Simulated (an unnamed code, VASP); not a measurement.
# GaAs in two plane-wave programs, part 2 of 2

Wanted: the spread between two codes on one cell, functional and k mesh. The cell is taken from a series of runs on this material, whose earlier steps may have relaxed, scaled, displaced or heated it; both programs get it as it stands.

VASP 6.6.1 and the unnamed code.

So far: Set-up; VASP: relaxation of cell and atoms, r2SCAN, pair 1; the unnamed code: relaxation of cell and atoms, r2SCAN, pair 1; Differences.

## 5. VASP: relaxation of cell and atoms, r2SCAN, pair 2

Level of this step: r2SCAN; plane waves and PAW (As, Ga_d) (VASP).

The relaxed volume is the usual yardstick between codes: in a stiff, nearly cubic crystal its relative difference is about their pressure difference at one cell divided by the bulk modulus.

Input file INCAR:

```
SYSTEM = GaAs
PREC = Accurate
ENCUT = 550
EDIFF = 1E-07
NELM = 120
ISMEAR = 0
SIGMA = 0.02
LREAL = .FALSE.
ALGO = Normal
METAGGA = R2SCAN
LASPH = .TRUE.
NBANDS = 15
LORBIT = 11
LWAVE = .FALSE.
LCHARG = .FALSE.
ISIF = 3
IBRION = 2
NSW = 80
EDIFFG = -0.005
GGA_COMPAT = .FALSE.
NELMIN = 4
EFERMI = MIDGAP
LMIXTAU = .TRUE.
```

Input file POSCAR:

```
GaAs
1.0
    0.0000000000      2.8265000000      2.8265000000
    2.8265000000      0.0000000000      2.8265000000
    2.8265000000      2.8265000000      0.0000000000
As Ga
1 1
Direct
    0.0000000000      0.0000000000      0.0000000000
    0.2500000000      0.2500000000      0.2500000000
```

Input file KPOINTS:

```
Automatic mesh
0
Gamma
8 8 8
0 0 0
```

Potentials, in the order of the species: As and Ga_d (PBE family, release 64).

Command:

```bash
$ mpirun -np 1 vasp_std
```

Numbers of over 12 decimals in the logs are rounded to 6 here.

The program printed:

```text
[banner, memory and clock lines left out]
running    1 mpi-ranks, on    1 nodes
[...]
[... a notice as in an earlier step ...]

 LDA part: xc-table for (None), standard interpolation
 POSCAR, INCAR and KPOINTS ok, starting setup
[...]
entering main loop
       N       E                     dE             d eps       ncg     rms          rms(c)
DAV:   1     0.676195959811E+02    0.67620E+02   -0.95332E+03   870   0.176E+03
DAV:   2    -0.221084110117E+02   -0.89728E+02   -0.86276E+02   982   0.350E+02
DAV:   3    -0.290219154031E+02   -0.69135E+01   -0.68872E+01  1010   0.729E+01
DAV:   4    -0.291306153777E+02   -0.10870E+00   -0.10868E+00  1069   0.102E+01
[...]
DAV:  18    -0.270524830364E+02   -0.41807E-05   -0.16981E-06   926   0.146E-02    0.416E-04
DAV:  19    -0.270524831583E+02   -0.12186E-06   -0.45037E-08   778   0.241E-03    0.225E-04
DAV:  20    -0.270524830864E+02    0.71877E-07   -0.11915E-08   729   0.121E-03
   1 F= -.27052483E+02 E0= -.27052483E+02  d E =-.270525E+02
[...]
DAV:  12    -0.270529517219E+02    0.28750E-06   -0.30063E-08   519   0.128E-03    0.649E-04
DAV:  13    -0.270529516906E+02    0.31248E-07   -0.35538E-08   687   0.193E-03
   2 F= -.27052952E+02 E0= -.27052952E+02  d E =-.468604E-03
 trial-energy change:   -0.000469  1 .order   -0.000576   -0.002270    0.001119
 step:   0.6254(harm=  0.6699)  dis= 0.00000  next Energy=   -27.053167 (dE=-0.684E-03)
[...]
N       E                     dE             d eps       ncg     rms          rms(c)
DAV:   1    -0.270564587923E+02   -0.35071E-02   -0.41015E-02  1087   0.385E+00    0.337E-01
DAV:   2    -0.270538821168E+02    0.25767E-02   -0.39931E-03  1094   0.145E+00    0.158E-01
DAV:   3    -0.270531965561E+02    0.68556E-03   -0.74228E-04  1066   0.588E-01    0.348E-02
DAV:   4    -0.270531112597E+02    0.85296E-04   -0.26760E-04   916   0.220E-01    0.948E-03
[...]
DAV:   8    -0.270531726168E+02   -0.59708E-05   -0.29928E-06   898   0.186E-02    0.176E-03
DAV:   9    -0.270531717635E+02    0.85326E-06   -0.90454E-08   750   0.340E-03    0.101E-03
DAV:  10    -0.270531716638E+02    0.99718E-07   -0.16954E-07   728   0.520E-03
   3 F= -.27053172E+02 E0= -.27053172E+02  d E =-.688577E-03
[...]
reached required accuracy - stopping structural energy minimisation
```

From OUTCAR (step 5):

```text
  Total        0.0071989      0.0071989      0.0071989      0.0000000      0.0000000     -0.0000000
  in kB        0.2533495      0.2533495      0.2533495      0.0000000      0.0000000     -0.0000000
  external PRESSURE =       0.2533495 kB  Pullay stress =       0.0000000 kB

 POSITION                                       TOTAL-FORCE (eV/Angst)
 -----------------------------------------------------------------------------------
      0.00000      0.00000      0.00000         0.000000      0.000000      0.000000
      1.41703      1.41703      1.41703        -0.000000     -0.000000     -0.000000
 -----------------------------------------------------------------------------------
    total drift:                                0.000000      0.000000      0.000000

  FREE ENERGIE OF THE ION-ELECTRON SYSTEM (eV)
  ---------------------------------------------------
  free  energy   TOTEN  =       -27.0531716638 eV

  energy  without entropy=      -27.0531716638  energy(sigma->0) =      -27.05317166

[... 2 parts as in an earlier step ...]

[... 2 further parts left out ...]
[key lines of the parts left out:]
E-fermi :   4.0749
```

## 6. The unnamed code: relaxation of cell and atoms, r2SCAN, pair 2

The same cell, functional, mesh and smearing now go to the unnamed code, which takes its cutoff from its data sets.

The cell is taken from a series of runs on this material, whose earlier steps may have relaxed, scaled, displaced or heated it; both programs get it as it stands.

Input file input.yaml:

```yaml
crystal:
  lattice:
    - [0.0, 2.8265, 2.8265]
    - [2.8265, 0.0, 2.8265]
    - [2.8265, 2.8265, 0.0]
  atoms:
    - { symbol: As, position: [0.0, 0.0, 0.0] }
    - { symbol: Ga, position: [0.25, 0.25, 0.25] }
kpoints:
  mp_grid: { grid: [8, 8, 8] }
hamiltonian:
  xc: r2scan
  pseudopotentials: { kind: paw, paw: { folder: soft_1 } }
scf:
  occupations: { method: gaussian, width: 0.02 }
output:
  forces: true
  stress: true
  eigenvalues: true
relax:
  adjacent_minimum: "off"
  f_tol: 0.005
  max_steps: 80
  cell: { stress_tol: 0.05 }
```

Command:

```bash
$ dft run input.yaml --threads 8 --pin off --max-ram 16384MiB --backend cpu --events-out ev --progress --plain --runs-dir out
```

The program printed:

```text
[...]
Crystal: 2 atoms, lattice volume = 45.162 Å³
Basis set: ecut = 500 eV, 1139 PW (Γ), exchange–correlation on 120×120×120 points (64 copies of the dense FFT grid, shifted against one another)
Bands: 18, of which v1, the nominal top of the filled ones, is band 14 counted from 1 (13 counted from 0)
Symmetry: 24 space group operations
[...]
k-point 28: bands = [... 10 lower, -2.9085, 0.8395, 3.9840, 4.1918, 12.6010, 12.6619, 13.4952, 14.0880]
--- Relaxed structure (3 steps of the walk, 3 accepted, 1 SCFs on fresh bases) ---
[...]
cell:  # Å, volume = 45.4572 Å³
    - [0, 2.832638, 2.832638]
    - [2.832638, 0, 2.832638]
    - [2.832638, 2.832638, 0]
  atoms:
    - { symbol: As, position: [0, 0, 0] }
    - { symbol: Ga, position: [0.25, 0.25, 0.25] }
[key lines of the parts left out:]
SCF converged after 5 iterations
Free energy (F): -8655.770116 eV
Fermi energy:    8.079689 eV
P = ⅓ Tr σ = 0.0022 GPa (0.022 kbar)
```

It took 6.7 s on 8 threads of Intel Xeon at 2.70GHz, shared host; peak memory 0.56 GiB.

## 7. Differences

What differs besides the data sets and the points named for the pairs above, as far as they apply: the data sets hold 28 valence electrons in the unnamed code (on its PAW soft_1 files) and 18 in VASP. Total energies have different zeros and are not compared.

Compared:

| quantity | unnamed code | VASP | difference |
| --- | --- | --- | --- |
| volume (Å³) | 45.46 | 45.53 | -0.15 % |
| edge a after relaxation, in the typed setting (Å) | 4.006 | 4.008 | -0.05 % |

## 8. Outcome

| Property | Result |
| --- | --- |
| difference in volume (relaxation of cell and atoms, r2SCAN, pair 1) | -0.20 % |
| difference in volume (relaxation of cell and atoms, r2SCAN, pair 2) | -0.15 % |

**Reading.** The difference in volume is -0.20 % (relaxation of cell and atoms, r2SCAN, pair 1), within the 1.2 % picked in this series as the mark of a large difference, as far as the stopping tolerances let one tell. The data sets hold unlike numbers of valence electrons (28 in the unnamed code and 18 in VASP), so part of the differences may come from the potentials. Such differences can come from data sets, numerical settings and the points named under the comparisons, not from the functional's error against experiment.

[Lines on the potential files, build, host, timing and source positions are cut from VASP's logs without a mark.]

[Logs are printed without paths, hosts, clocks, repeated set-up lines and the standing remarks that a program may print on its own settings, such as how far it seeks lower states.]

[Hosts, paths, dates, database ids (printed as entryN), source tags and the programs' standing remarks are cut or masked in the printed files.]

[VASP runs that did not converge can be left out without a line of their own.]
